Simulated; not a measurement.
**Structure optimisation: beryllium, dhcp**

Computed with an electronic-structure code, DFT, r2SCAN, plane waves (500 eV) with PAW, scalar-relativistic. (PAW data from PBE, frozen cores regenerated.)

k-point mesh 16×16×5, Fermi-Dirac smearing 0.1 eV, no spin polarisation. Cell and atoms relax.

Starting structure:

```yaml
crystal:
  lattice:
    - [2.25541, 0.00000, 0.00000]
    - [-1.12771, 1.95324, 0.00000]
    - [0.00000, 0.00000, 7.36617]
  atoms:
    - { symbol: Be, position: [0.00000, 0.00000, 0.00000] }
    - { symbol: Be, position: [0.00000, 0.00000, 0.50000] }
    - { symbol: Be, position: [0.33333, 0.66667, 0.25000] }
    - { symbol: Be, position: [0.66667, 0.33333, 0.75000] }
```

Q: The pressure at the start is -3.3 GPa. By how much does the volume change?

A: From 8.11 to 7.90 Å³ per atom, -2.6 %. The final cell has a = 2.254 Å, c = 7.180 Å (c/a = 3.185).

Q: How much energy does the relaxation gain?

A: 6.6 meV per atom.

Path of the relaxation (the plane waves are chosen anew near the end, which can shift the energy a little):

```
step  E − E(final) (meV/atom)  V (Å³/atom)  P (GPa)  max force (eV/Å)
   0                     6.59        8.113    -3.26             0.000
   1                     0.37        7.978    -1.15             0.000
   2                     0.04        7.927    -0.39             0.000
   3                     0.00        7.901     0.00             0.000
   4                     0.00        7.901     0.00             0.000
```

Run time: the r2SCAN relaxation behind this (4 atoms in its input) took 21 s (wall time) on one thread of Intel Xeon Platinum 8259CL (Skylake/Cascade Lake). The command was `dft run input.yaml --threads 1 --pin off --max-ram 3584MiB --backend cpu --events-out ev --progress --plain --runs-dir out`. The host was shared with other jobs. The program was a development build.
